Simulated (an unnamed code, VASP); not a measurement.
# AlN in two plane-wave programs, part 2 of 2

Wanted: the spread between two codes on one cell, functional and k mesh. The cell is taken from a series of runs on this material, whose earlier steps may have relaxed, scaled, displaced or heated it; both programs get it as it stands.

VASP 6.6.1 and the unnamed code.

So far. Step 2 (VASP: single point, HSE06): The run ends at a pressure of -3.64 GPa.

## Step 3: unnamed code: single point, HSE06

Level of this step: the unnamed code beside VASP: Kohn-Sham DFT, plane waves, HSE06 (unnamed code).

The unnamed code runs on its PAW soft_1 files.

The same cell, functional, mesh and smearing now go to the unnamed code.

Contents of input.yaml:

```yaml
crystal:
  lattice:
    - [3.12614998, 0.0, 0.0]
    - [0.0, 3.12614998, 0.0]
    - [0.0, 0.0, 4.3277886256]
  atoms:
    - { symbol: Al, position: [0.0, 0.0, 0.0] }
    - { symbol: Al, position: [0.5, 0.5, 0.5] }
    - { symbol: "N", position: [0.5, 0.0, 0.75] }
    - { symbol: "N", position: [0.0, 0.5, 0.25] }
kpoints:
  mp_grid: { grid: [6, 6, 4] }
scf:
  occupations: { method: fermi_dirac, width: 0.02 }
hamiltonian:
  xc: hse06
  pseudopotentials: { kind: paw, paw: { folder: soft_1 } }
basis:
  ecutwfc: 600
output:
  forces: true
  stress: true
```

Started as:

```console
dft run input.yaml --threads 8 --pin off --max-ram 18432MiB --backend cpu --events-out ev --progress --plain --runs-dir out
```

Numbers of over 12 decimals in the logs are rounded to 6 here.

Log:

```text
Warning: output.stress: scf.convergence.dr2_threshold = 1e-7 eV (the SCF's general default) is looser than the 4e-10 eV advised for a printed stress (1e-10 eV for each atom of the cell: 4). What an SCF threshold leaves in a stress goes as its square root, and in the free energy as the threshold itself, and one threshold admits the most on a small cell: [figures from the program's tests cut] Set scf.convergence.dr2_threshold to 4e-10 eV or tighter. The threshold is an SCF's pass mark: one that does not reach it within its budget of iterations ends unconverged, or closes short of it on a stop that the run arms, and scf.convergence.dr2_threshold's page says what that costs each kind of run
Warning: output.stress: scf.exx.energy_threshold = 1e-6 eV is looser than the 4e-8 eV advised for a stress under a hybrid functional (1e-8 eV for each atom of the cell: 4). Every SCF of the exchange loop can meet its threshold on dr2 while the loop round them stops early: no threshold on dr2 bounds what that leaves in the stress. Set scf.exx.energy_threshold to 4e-8 eV or tighter. The threshold is the loop's pass mark: a loop that does not reach it within its budget of cycles ends unconverged, and scf.exx.energy_threshold's page has the law
Engine: dft, aarch64-unknown-linux-gnu
Pseudopotentials: kind: paw
Pseudopotential: Al, paw, valence charge 3, recommended cutoff 420 eV (normal), soft_1/Al.paw
Pseudopotential: N, paw, valence charge 5, recommended cutoff 420 eV (normal), soft_1/N.paw
Functional definition: HSE06
  parameter a = 0.25
  parameter omega = 0.11/bohr
  exchange = pbe_x - a*pbe_x_sr(omega) + a*exact_x_sr(omega)
  correlation = pbe_c
Crystal: 4 atoms, lattice volume = 42.295 Å³
Basis set: ecut = 600 eV, 1433 PW (Γ), exchange–correlation on 50×50×72 points (8 copies of the dense FFT grid, shifted against one another)
Bands: 12, of which v1, the nominal top of the filled ones, is band 8 counted from 1 (7 counted from 0)
Symmetry: 16 space group operations
Space group: I-4m2 (ITA 119), of the structure as read, at distance tolerance 3.5e-5 Å
k-points: 30 of 144 (time reversal used)
Non-local potential: Al, projectors of the file, l = 0: 2, l = 1: 2, l = 2: 1
Non-local potential: N, projectors of the file, l = 0: 2, l = 1: 2, l = 2: 1
PAW form: soft (Blöchl's): semilocal exchange-correlation on the pseudo side does not see the compensation charge
PAW frozen core: Al, regenerated for the run's functional, and the local potential with it (the file was generated under x = pbe(κ = 0.804, μ = 0.219515), c = pbe(β = 0.066725))
PAW frozen core: N, regenerated for the run's functional, and the local potential with it (the file was generated under x = pbe(κ = 0.804, μ = 0.219515), c = pbe(β = 0.066725))
PAW one-centre angular grid: Al, 110 points (default); XC on 64 Gauss nodes
PAW one-centre angular grid: N, 110 points (default); XC on 64 Gauss nodes
Initial density: superposition of atomic densities (chi_scale 0.1, normalization cell, long waves kept (reshape's long-wave potential 0.00 eV rms))
Initial wavefunctions: pseudopotential atomic-orbital guess
Functional: x = pbe(κ = 0.804, μ = 0.219515), c = pbe(β = 0.066725), warm-up for x = pbe(κ = 0.804, μ = 0.219515) + 0.25 (exact − pbe) at short range (hse, ω = 0.207870 Å⁻¹), c = pbe(β = 0.066725); HSE06 as pw.x's `hse` composes it (authors' and Libxc's form: `xc: wpbeh`)
SCF iter   1: F=—  HF=-1851.259738 eV  |F-HF|=—  |Δ(HF+E_count)|=         —  Δρ=1.37e-1  dr2=9.78e0  ethr=1.00e-1  ⟨swp⟩=4.8  Hψ=1324  notcnv=0
preconditioner: auto → none  [insulator: Δε(μ)=5.264 eV  Ē_g=14.254 eV  σ=0.020 eV  W_gap=1.00  n_scr=6 (ndim 8)  ℏωp=22.8 eV  f_vac=0.000  D(μ)=0.00/eV (n_scr^D=0)]
iter 2 solved again at ethr=2.39e-3 eV; its pass at ethr=6.11e-2 eV (dr2=3.83e-1 eV) is discarded
SCF iter   2: F=—  HF=-1848.493644 eV  |F-HF|=—  |Δ(HF+E_count)|=    2.77e0  Δρ=3.57e-2  dr2=3.68e-1  ethr=2.39e-3  ⟨swp⟩=3.9  Hψ=1779  notcnv=0  defer=11
SCF iter   3: F=—  HF=-1848.424676 eV  |F-HF|=—  |Δ(HF+E_count)|=   6.90e-2  Δρ=1.40e-2  dr2=4.67e-2  ethr=2.30e-3  ⟨swp⟩=2.2  Hψ=728  notcnv=0  defer=7
SCF iter   4: F=-1848.420317 eV  HF=-1848.420437 eV  |F-HF|=1.20e-4  |Δ(HF+E_count)|=   4.24e-3  Δρ=9.68e-4  dr2=2.47e-4  ethr=2.92e-4  ⟨swp⟩=3.2  Hψ=791  notcnv=0  defer=11
SCF 1 stopped early in 4 iterations: F = -1848.420317 eV  dr2 = 2.47e-4
  greatest PAW one-centre occupation: 0.789 electrons in one spin orbital (limit 2), on the N atom at site 3 (counted from 0), in its partial waves of l = 0
Initial density: handed on by an earlier stage of this run
Initial wavefunctions: those handed on with the density
Functional: x = pbe(κ = 0.804, μ = 0.219515) + 0.25 (exact − pbe) at short range (hse, ω = 0.207870 Å⁻¹), c = pbe(β = 0.066725); HSE06 as pw.x's `hse` composes it (authors' and Libxc's form: `xc: wpbeh`)
Exchange kernel: α = 0.2500, screened, ω = 0.2079 Å⁻¹, Wigner–Seitz truncation, v(0) = 1042.7164 eV·Å³, q-mesh 6×6×4, nearest image of the exchange supercell L = 17.31 Å, pair-density grid 18×18×24, without the augmentation charges, whose exchange is taken in its separable form by FFT convolution over the k-point mesh (sized by the pseudopotential files, 25×25×36 at the most), smooth part of the exact exchange by density-matrix convolution
Frozen-core exchange: fock
SCF iter   1: F=—  HF=-1849.325623 eV  |F-HF|=—  |Δ(HF+E_count)|=         —  Δρ=7.07e-3  dr2=9.93e-3  ethr=1.54e-5  ⟨swp⟩=7.2  Hψ=1685  notcnv=0
preconditioner: auto → none  [insulator: Δε(μ)=4.373 eV  Ē_g=15.074 eV  σ=0.020 eV  W_gap=1.00  n_scr=6 (ndim 8)  ℏωp=22.8 eV  f_vac=0.000  D(μ)=0.00/eV (n_scr^D=0)]
SCF iter   2: F=—  HF=-1849.321875 eV  |F-HF|=—  |Δ(HF+E_count)|=   3.75e-3  Δρ=8.85e-4  dr2=6.86e-4  ethr=1.54e-5  ⟨swp⟩=3.1  Hψ=942  notcnv=0  defer=1
SCF iter   3: F=—  HF=-1849.326762 eV  |F-HF|=—  |Δ(HF+E_count)|=   4.89e-3  Δρ=6.14e-4  dr2=1.70e-4  ethr=9.53e-7  ⟨swp⟩=4.3  Hψ=1235  notcnv=0  defer=2
SCF iter   4: F=—  HF=-1849.326717 eV  |F-HF|=—  |Δ(HF+E_count)|=   4.53e-5  Δρ=9.49e-5  dr2=1.15e-5  ethr=9.53e-7  ⟨swp⟩=2.0  Hψ=606  notcnv=0
SCF iter   5: F=-1849.326772 eV  HF=-1849.326773 eV  |F-HF|=9.17e-7  |Δ(HF+E_count)|=   5.66e-5  Δρ=5.99e-5  dr2=2.02e-6  ethr=2.17e-8  ⟨swp⟩=4.1  Hψ=1077  notcnv=0  defer=2
SCF 2 stopped early in 5 iterations: F = -1849.326772 eV  dr2 = 2.02e-6
hybrid outer 1: dexx = +6.005e-3 eV, tail = 7.65e-6 eV
Exchange kernel: α = 0.2500, screened, ω = 0.2079 Å⁻¹, Wigner–Seitz truncation, v(0) = 1042.7164 eV·Å³, q-mesh 6×6×4, nearest image of the exchange supercell L = 17.31 Å, pair-density grid 18×18×24, without the augmentation charges, whose exchange is taken in its separable form by FFT convolution over the k-point mesh (sized by the pseudopotential files, 25×25×36 at the most), smooth part of the exact exchange by density-matrix convolution
Frozen-core exchange: fock
SCF iter   1: F=—  HF=-1849.326748 eV  |F-HF|=—  |Δ(HF+E_count)|=         —  Δρ=3.05e-5  dr2=3.00e-7  ethr=2.39e-7  ⟨swp⟩=5.7  Hψ=994  notcnv=0
preconditioner: auto → none  [insulator: Δε(μ)=4.419 eV  Ē_g=15.086 eV  σ=0.020 eV  W_gap=1.00  n_scr=6 (ndim 8)  ℏωp=22.8 eV  f_vac=0.000  D(μ)=0.00/eV (n_scr^D=0)]
SCF iter   2: F=—  HF=-1849.326748 eV  |F-HF|=—  |Δ(HF+E_count)|=   2.48e-8  Δρ=7.84e-6  dr2=3.67e-8  ethr=1.64e-9  ⟨swp⟩=3.1  Hψ=785  notcnv=0
SCF iter   3: F=—  HF=-1849.326748 eV  |F-HF|=—  |Δ(HF+E_count)|=   9.11e-8  Δρ=6.69e-6  dr2=1.99e-8  ethr=8.42e-11  ⟨swp⟩=4.0  Hψ=1054  notcnv=0  defer=11
SCF iter   4: F=-1849.326748 eV  HF=-1849.326748 eV  |F-HF|=8.05e-11  |Δ(HF+E_count)|=   5.94e-9  Δρ=5.68e-7  dr2=2.80e-10  ethr=8.42e-11  ⟨swp⟩=3.1  Hψ=839  notcnv=0  defer=4
SCF 3 converged in 4 iterations: F = -1849.326748 eV  dr2 = 2.80e-10
  Residual-converged pass: ⟨swp⟩=3.0  Hψ=724  notcnv=0  max |occ|·‖R‖ = 2.4e-6 eV (tolerance 2.4e-6 eV)  dr2=3.10e-10  dr2_onsite=1.68e-11  max |Δocc| = 0.0e0
hybrid outer 2: dexx = +9.860e-8 eV, tail = 1.22e-9 eV, Δε = 1.54e-3 eV (about 2.53e-5 eV left of the loop's levels)
hybrid SCF converged: 2 outer / 9 inner (+4 warm-up), last move |dexx| = 9.86e-8 eV, tail = 1.22e-9 eV
Stability not checked: this state was not tested for a lower state beside it, because the functional holds exact exchange (a hybrid, or Hartree-Fock), whose exchange loop this test does not read (fock_operator; see scf.lower_state_search)
Free energy (F): -1849.326748 eV
Frozen-core exchange: fock
Harris-Foulkes:  -1849.326748 eV  (|F-HF|=8.05e-11)
Internal energy: -1849.326748 eV  (E = F + TS)
E sigma→0 (E₀):  -1849.326748 eV
Fermi energy:    8.152800 eV
--- Per-component energies (eV) ---
  E_band       = 6.221484
  E_kinetic    = 313.058257
  E_local      = -420.466924  (includes V_loc(G=0)·N_el)
  E_nonlocal   = 87.007539
  E_hartree    = 155.620224
  E_xc         = -160.541641
  E_vxc        = -171.958172  (∫ρ·V_xc dr)
  E_exx        = -35.721956  (= α·E_x^exact, valence–valence)
  E_paw        = -1197.843965  (= ΣΔE_a)
  E_vpaw       = -41.215486  (= ΣTr[D̂ρ^β])
  E_aug_tail   = 0.000035  (compensation charges beyond the density's cutoff)
  E_ewald      = -590.304329
  E_core_change = -0.133989  (= ΣΔE_core)
  E_smearing   = -0.000000  (= −TS)
  E_closure    = 0.000002  (closes the sum)
  Σ components = -1849.326748   (vs F -1849.326748, Δ=-2.27e-13)
--- Forces (eV/Å), atoms counted from 1 ---
  atom   1  Al    -0.00000000     0.00000000     0.00000000
  atom   2  Al    -0.00000000     0.00000000     0.00000000
  atom   3  N      0.00000000    -0.00000000    -0.00000000
  atom   4  N      0.00000000    -0.00000000    -0.00000000
  max |Σ_I F_I| component: 3.12e-16 eV/Å
--- Stress (GPa, compression-positive) ---
       -4.497840       0.000000       0.000000
        0.000000      -4.497840       0.000000
        0.000000       0.000000      -1.641758
  P = ⅓ Tr σ = -3.5458 GPa (-35.458 kbar)
--- Band table (eV; the first three rows and the last of 30) ---
  k-point 0: bands = ["-10.4563", "-7.6164", "0.7782", "3.8492", "3.8492", "5.8559", "5.8559", "5.9431", "10.3620", "11.2986"]
  k-point 1: bands = ["-10.1312", "-8.1634", "1.3856", "4.0966", "4.0966", "4.7512", "5.5039", "5.5039", "11.3471", "12.5839"]
  k-point 2: bands = ["-9.2494", "-9.2494", "2.8665", "2.8665", "4.7495", "4.7495", "4.7495", "4.7495", "13.2540", "13.2540"]
  k-point 29: bands = ["-7.6468", "-7.6468", "1.8100", "1.8100", "2.2053", "2.2053", "3.0538", "3.0538", "13.4269", "13.4269"]
  guard bands above this table: 2 of the run's 12 bands. The solve was not asked for them (output.publish_guard_bands: true or output.eigenvalues: true publishes all)
```

Together with a second run for the bands (not shown), it took 3.9 min on 8 threads of Arm Neoverse N1, shared host.

The run ends at a pressure of -3.55 GPa.

## Step 4: Differences

Known differences besides the potentials themselves: exact exchange at q = 0 is treated differently, which shows on coarse meshes; VASP keeps PBE cores, the unnamed code makes them for the functional; the cutoff is 600 eV in the unnamed code and 520 eV in VASP; VASP takes a coarser grid for exact exchange (PRECFOCK = Fast). Total energies have different zeros and are not compared.

Both answers:

```csv
quantity,unnamed code,VASP,difference
pressure (GPa),-3.55,-3.64,+0.10
gap on the k mesh (eV),4.419,4.417,+0.002
```

A gap on the mesh is an upper bound, since the band edges may lie between its points.

## Step 5: Summary of results

| Item | Value |
| --- | --- |
| difference in gap on the k mesh (single point, HSE06) | 0.0018 eV |

**Reading.** The difference in gap on the k mesh is 0.0018 eV (single point, HSE06), within the 0.08 eV picked in this series as the mark of a large difference. Such differences can come from data sets, numerical settings and the points named under the comparisons, not from the functional's error against experiment.

[Lines on the potential files, build, host, timing and source positions are cut from VASP's logs without a mark.]

[Logs are printed without paths, hosts, clocks, repeated set-up lines and the standing remarks that a program may print on its own settings, such as how far it seeks lower states.]

[Hosts, paths, dates, database ids (printed as entryN), source tags and the programs' standing remarks are cut or masked in the printed files.]

[VASP runs that did not converge can be left out without a line of their own.]
